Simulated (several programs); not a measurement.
SiGe (ordering on diamond) from semi-empirical methods to plane-wave DFT

SiGe as one 4-atom ordering (R-3m) on the diamond lattice, relaxed with r2SCAN in the unnamed code, was computed with several methods. Space group R-3m (No. 166), trigonal; conventional cell a = 3.924 Å, c = 19.201 Å, 21.34 Å³ an atom. Around Si lie 1 Si at 2.35 Å and 3 Ge at 2.40 Å; around Ge lie 3 Si at 2.40 Å and 1 Ge at 2.46 Å. The structure was generated, not taken from experiment, and needn't be the ground state; spin polarisation is off.

```cif
data_structure
_symmetry_space_group_name_H-M 'R-3m:H'
_symmetry_Int_Tables_number 166
_cell_length_a 3.9240
_cell_length_b 3.9240
_cell_length_c 19.2010
_cell_angle_alpha 90.000
_cell_angle_beta 90.000
_cell_angle_gamma 120.000
_cell_volume 256.04
loop_
_atom_site_label
_atom_site_type_symbol
_atom_site_symmetry_multiplicity
_atom_site_Wyckoff_symbol
_atom_site_fract_x
_atom_site_fract_y
_atom_site_fract_z
_atom_site_occupancy
Si1 Si 6 c 0.33333 0.66667 0.10550 1
Ge1 Ge 6 c 0.66667 0.33333 0.26931 1
```

Gaps and times are for a single point on this cell; volume and bulk modulus come from each method's own relaxation or energy curve at fixed shape, which is too stiff where a cell has free coordinates or axes. Times are rough, from shared hosts (Arm Neoverse N1; Arm Neoverse V1). A dagger marks a closed or tiny gap in a crystal that DFT finds insulating: a failure of the method or a wrong SCF state. A double dagger marks a value from a curve with shape and coordinates held. A star marks a curve whose lowest point is an end point. PM6 (MOPAC), PM7 (MOPAC), GFN1-xTB (tblite), GFN2-xTB (tblite) treat a cluster of cells at its zone centre, which samples few k points: where these miss a band edge, the gap comes out too large for that reason alone. Gaps from k meshes are read at a limited set of points (mesh, symmetry points, PBE's band edges), so each method's own least gap may be somewhat smaller. Force fields have no electrons; where one was fitted to this phase, its volume and modulus reflect the fit. xTB and the PM methods were fitted mostly to molecules, and can miss a solid's gap by electronvolts. Minimal bases can be far off for gaps. Times of the plane-wave ladder aren't listed, since it ran on unlike processors and cards. GLLB-SC's gap includes the derivative discontinuity. G0W0 is at finite bands, cutoff and mesh. d marks a direct gap, i an indirect one (no mark: not told apart), a dash a value that wasn't computed or didn't pass its checks.

```tsv
method	kind	gap (eV)	own volume (Å³/atom)	bulk modulus (GPa)	atoms computed	processor time
SiCGe.tersoff (LAMMPS)	force field	–	21.28	86‡	4	–
light PBE (260 eV and a coarse mesh)	light plane-wave	0.41 i	–	–	4	2.3 s
PBE	semilocal	0.41 i	21.96	74‡	4	–
PBE/SZV (CP2K)	small basis	2.04 d	22.02‡	86‡	4	–
GFN2-xTB (tblite)	tight binding	1.71	20.65‡	78‡	cluster	–
GFN1-xTB (tblite)	tight binding	0.54	23.54*‡	74*‡	cluster	–
PBE/single zeta (GPAW)	small basis	1.02 i	–	–	4	–
PM7 (MOPAC)	semi-empirical	5.27	19.35*‡	195*‡	cluster	–
r2SCAN	semilocal	0.64 i	21.34	85‡	4	–
PBE/DZVP (CP2K)	small basis	0.42 i	22.10‡	74‡	4	–
PM6 (MOPAC)	semi-empirical	0.19†	–	–	cluster	–
PBE+SOC	semilocal	0.36 i	–	–	4	–
GLLB-SC (GPAW)	model potential	0.73	–	–	4	–
G0W0@r2SCAN (140 eV screening cutoff)	many-body	1.04	–	–	4	–
PBE0	hybrid	1.61 i	–	–	4	–
HSE06	hybrid	1.00 i	–	–	4	–
G0W0@HSE06 (140 eV screening cutoff)	many-body	1.13	–	–	4	–
G0W0@PBE (210 eV screening cutoff)	many-body	0.93	–	–	4	–
```

Against HSE06 (1.00 eV) and with closed or daggered gaps left aside, the nearest gap at the points sampled is that of PBE/single zeta (GPAW) (+0.02 eV) and the farthest that of PM7 (MOPAC) (+4.27 eV). HSE06 is only a yardstick of convenience, and nearness to it can be luck.

Volumes against r2SCAN's: SiCGe.tersoff (LAMMPS) -0.3 %, PBE +2.9 %.

Only the rows marked +SOC include spin-orbit coupling.
